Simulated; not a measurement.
Relaxed sheet of GaPH2 (a trial structure of the chair type), cell area A = 13.023 Å²:

```xyz
4
Lattice="3.8779 0.0000 0.0000 -1.9389 3.3583 0.0000 0.0000 0.0000 32.0000" Properties=species:S:1:pos:R:3 pbc="T T F"
Ga    0.0000    2.2389   16.3950
P     1.9389    1.1194   15.6125
H     0.0000    2.2389   17.9518
H     1.9389    1.1194   14.1907
```

These are results of DFT PBE+D3(BJ), scalar-relativistic, plane waves, PAW, not measurements. Cutoff 420 eV; k points 9×9×1 on the computed 4-atom cell (Γ-centred); Gaussian smearing, width 0.02 eV; no spin polarisation. The sheet is isolated along c (Coulomb cut-off).

Under strain along x with y held, atoms relaxed, stress positive in compression; ΔE is the free energy at this smearing, of which the stress is the derivative:

```
strain (%)  σxx (N/m)  σyy (N/m)  ΔE (meV/cell) thickness (Å)
        -2      0.978      0.285           7.81          3.776
        +2     -0.882     -0.259           7.28          3.747
```

(1) Which in-plane elastic constants follow from the stresses?

(2) Do the energies agree?

(3) The unstrained thickness between the outer atoms is 3.761 Å. How does it respond?

(4) The gap on the k mesh is 2.531 eV at −2 %, 2.491 eV unstrained and 2.297 eV at +2 %. What is its slope?

Answers

(1) Central differences over Δε = 0.04 give C11 = 46.5 N/m from the stress along the strain and C12 = 13.6 N/m from the stress across it. The sheet is hexagonal, so C22 = C11: Poisson's ratio is C12/C11 = 0.29, Young's modulus (C11² − C12²)/C11 = 43 N/m and the shear modulus (C11 − C12)/2 = 16.4 N/m.

(2) The second difference [ΔE(−ε) + ΔE(+ε)]/(A·ε²) = (7.81 + 7.28) meV/(13.023 Å² × 0.0004) × 16.02 N/m per eV/Å² = 46.4 N/m should equal C11 = 46.5 N/m; they differ by 0.2 %, so the two routes agree. The stress in compression and in tension differ in size because of the third-order constants.

(3) d ln t/dε = (3.747 − 3.776)/(3.761 × 0.04) = -0.19: the sheet thins as it is stretched, as its bonds turn towards the plane.

(4) On the stretched side -97 meV a percent, on the compressed side -20 meV a percent. The slopes differ, though both band edges stay at the same k points of the mesh: the gap curves with strain, or bands of different character cross there.

The stiffness is that of a network of single σ bonds. Hydrogen takes up the orbital that each Ga and P atom points out of the plane, leaving no π bonding to stiffen the sheet, and the buckled backbone can meet strain partly by changing its bond angles instead of its bond lengths. The same flattening accounts for the thinning under tension.

The unequal gap slopes probably have a symmetry origin. If the valence band maximum lies at Γ and consists of the degenerate in-plane p states common in such sheets, uniaxial strain of either sign splits it and raises its upper branch. This narrows the gap both ways, adding to the area effect in tension and opposing it in compression, which would give a kink at zero strain and not a smooth curvature. A single deformation potential should therefore not be drawn from the two slopes.

The positive C11 and shear modulus show resistance to small uniform in-plane strains, but not stability against phonons of finite wavelength or against loss of hydrogen.

Wall times with 4 atoms in the input, where recorded: PBE+D3(BJ) cell relaxation, 36 s; PBE+D3(BJ) relaxation (3 runs), 77 to 83 s each. They ran on one thread (processor not recorded). Launch command of the longest: `dft run input.yaml --threads 1 --pin off --max-ram 3072MiB --backend cpu --events-out ev --progress --plain --runs-dir out`. This isn't a like-for-like benchmark. The program was a development build.
